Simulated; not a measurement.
**Is this Al5InSb6 structure stable?**

The structure comes from a generated guess, relaxed at this level; another structure or a mixture of phases may lie lower.

Computed with DFT PBE, scalar-relativistic, plane waves, PAW. Settings of the last relaxation (12-atom cell): 420 eV, 6×6×2 k points, Gaussian smearing of 0.02 eV, no spin polarisation.

```
Al In Sb
1.0
     4.44951    0.00000    0.00000
    -2.22476    3.85339    0.00000
     0.00000    0.00000   21.79123
Al In Sb
5 1 6
Direct
  0.00000 0.00000 0.99736
  0.33333 0.66667 0.83342
  0.66667 0.33333 0.66947
  0.00000 0.00000 0.50563
  0.66667 0.33333 0.16145
  0.33333 0.66667 0.33232
  0.00000 0.00000 0.87360
  0.33333 0.66667 0.70968
  0.66667 0.33333 0.54567
  0.00000 0.00000 0.38259
  0.33333 0.66667 0.20122
  0.66667 0.33333 0.03758
```

Energies over the elements count from the elements' standard structures at the same level, with no fitted energy shifts.

Q: These tests were run: energy against the elements; phonons on a 2×2×1 q mesh; elastic tensor. What do they show?

A:

```csv
test,result
energy against the elements,−0.151 eV/atom
phonons on a 2×2×1 q mesh,no imaginary mode on the mesh
elastic tensor,least eigenvalue 19 GPa
```

It fails none of these tests. Other phases of the system weren't compared here, so this isn't yet thermodynamic stability.

Spin–orbit coupling, which can matter for Sb, is left out. The run for the phonons used a 6×6×2 k mesh. The run for the elastic tensor used a 6×6×2 k mesh.

Wall-clock times, where recorded: PBE single point (12 atoms), 4.9 s; PBE cell relaxation (12 atoms), 24 s; PBE elastic-constant run (12 atoms), 15 min; PBE phonon run, 50 min. They ran on 4 threads of Arm Neoverse V1. Launch command: `dft run input.yaml --threads 4 --pin off --max-ram 8192MiB --backend cpu --events-out ev --progress --plain --runs-dir out`. Each time covers all that its run computed. The hosts were shared, and the program was a development build.
